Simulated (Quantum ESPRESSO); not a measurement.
Runs of Quantum ESPRESSO 7.5 on Ni2C. The cell holds a slab with vacuum, 6 atoms: a = 2.492 Å, b = 2.492 Å, c = 22.402 Å, α = 90.00°, β = 90.00°, γ = 120.00°. The cell was built by a generator and needn't be a form met in nature.

| level | potentials or basis | cutoff (eV) | form of the LDA correlation | gap on the mesh (eV) | moment (μB) | largest force (eV/Å) |
| --- | --- | --- | --- | --- | --- | --- |
| PBE+D3(BJ) | SSSP 1.3 efficiency PBE | 748 | - | none | 2.95 | 0.28 |
| vdW-DF-cx | SSSP 1.3 efficiency PBE | 748 | - | none | (a) | 0.50 |
| rev-vdW-DF2 | SSSP 1.3 efficiency PBE | 748 | - | none | 2.86 | 0.37 |
| LDA | PseudoDojo 0.4.1 SR LDA standard | 1333 | PW92 | none | (c) | (b) |

Alike in all rows: task single point; spin collinear, ferromagnetic start; cell as given; k mesh 10 × 10 × 1; smearing cold 0.15 eV.

**Question.** Estimate the missing entries.

**Answer.** (a) 2.92; (b) 0.78; (c) 2.69.

Caveats: the potentials were made for another functional, which shifts forces and pressure (some runs).

A gap of «none» marks a metal or a gap under the smearing width.

Wall times with 6 atoms in the input: rev-vdW-DF2 single point, 14 min; PBE+D3(BJ) single point, 16 min; LDA single point, 18 min; vdW-DF-cx single point, 18 min. They ran on one thread of various AMD EPYC and Intel Xeon processors. Each time covers all that its run computed. The hosts were shared with other jobs, which can slow a run.
